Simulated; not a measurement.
# LaCu2: Cu vacancy

Level of theory: PBE, no spin polarisation, scalar-relativistic; plane waves to 420 eV (PAW set soft_2), k-mesh 3×3×3.

The relaxed host crystal (no gap at this level of theory):

```cif
data_structure
_symmetry_space_group_name_H-M 'P 1'
_symmetry_Int_Tables_number 1
_cell_length_a 4.3245
_cell_length_b 4.3245
_cell_length_c 3.8945
_cell_angle_alpha 90.000
_cell_angle_beta 90.000
_cell_angle_gamma 120.000
_cell_volume 63.07
loop_
_atom_site_label
_atom_site_type_symbol
_atom_site_fract_x
_atom_site_fract_y
_atom_site_fract_z
_atom_site_occupancy
La1 La 0.00000 0.00000 0.00000 1
Cu1 Cu 0.33333 0.66667 0.50000 1
Cu2 Cu 0.66667 0.33333 0.50000 1
```

Supercell of 24 atoms, rows of the matrix [[0,0,-2],[2,0,0],[-2,-2,0]] times the cell vectors; Cu vacancy at (0.333, 0.667, 0.500) in fractions of the cell above. Atoms are relaxed at the host's cell, from a start shaken by 0.05 Å near the defect.

**Question.** How does the lattice relax around the defect?

**Answer.** Distances from the empty Cu site (Å), by shell of the perfect crystal:

```csv
shell,perfect crystal,"relaxed, charge 0"
3 Cu,2.50,2.50
6 La,3.17,3.16
```

| charge | gap of the cell on the mesh (eV) |
| --- | --- |
| 0 | 0.00 |

Formation energy of the neutral defect: 0.78 eV, taking atoms from and to the elements' standard states (no corrections for gases), so it belongs to those chemical potentials alone.

Caveats: small supercell, so energies and levels can be off by tenths of an eV; one random start near the defect, so other minima are possible.

Wall times, where recorded: PBE single point (24 atoms), 4.9 s; PBE cell relaxation (3 atoms), 7.1 s; PBE relaxation (23 atoms), 1.8 min. They ran on 8 threads of Intel Xeon Platinum 8488C (Sapphire Rapids). Launch command: `dft run input.yaml --threads 8 --pin off --max-ram 14336MiB --backend cpu --events-out ev --progress --plain --runs-dir out`. Each time covers all that its run computed. The machines were shared with other jobs. The program was a development build.
